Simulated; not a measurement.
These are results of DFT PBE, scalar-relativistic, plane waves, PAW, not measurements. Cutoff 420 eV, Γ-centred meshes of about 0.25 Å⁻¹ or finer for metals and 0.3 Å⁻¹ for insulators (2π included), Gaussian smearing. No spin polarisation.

This relaxed SnGeP6 cell comes from a structure search over trial cells.

Space group R3m:H (No. 160). a = 7.289 Å, b = 7.289 Å, c = 10.459 Å, α = 90.00°, β = 90.00°, γ = 120.00°
| atom | site | symmetry | x | y | z |
| --- | --- | --- | --- | --- | --- |
| Sn | 3a | 3m | 0.3333 | 0.6667 | 0.4205 |
| Ge | 3a | 3m | 0.3333 | 0.6667 | 0.9035 |
| P | 9b | .m | 0.1749 | 0.3498 | 0.1117 |
| P | 9b | .m | 0.0278 | 0.5139 | 0.2137 |

**Question.** Does it survive phonon and random-displacement tests?

**Answer.** As far as tested, yes. The phonons at Γ show no imaginary mode. (Phonon run: 6×6×6 k mesh, Gaussian smearing of 0.10 eV.) After random moves of the atoms it relaxes back. Other q points weren't tested. The optical modes at Γ run from 80 to 399 cm⁻¹. Sn has 3 P at 2.64 Å and 3 P at 2.90 Å; around Ge lie 3 P at 2.57 Å and 3 P at 2.96 Å; P on its first site has 2 P at 2.24 Å, 1 Ge at 2.57 Å and 1 Ge at 2.96 Å; P on its second site is surrounded by 2 P at 2.24 Å, 1 Sn at 2.64 Å and 1 Sn at 2.90 Å.

Phonons of metals hang on the k mesh and the smearing.

Wall times, where recorded: PBE cell relaxation (8 atoms), 2.7 min on one thread; PBE phonon run, 3.7 min on 3 threads. They ran on Intel Xeon Platinum 8259CL (Skylake/Cascade Lake). The times give a sense of scale, and aren't a controlled comparison. The hosts were shared, so the times are rough. The program was a development build.
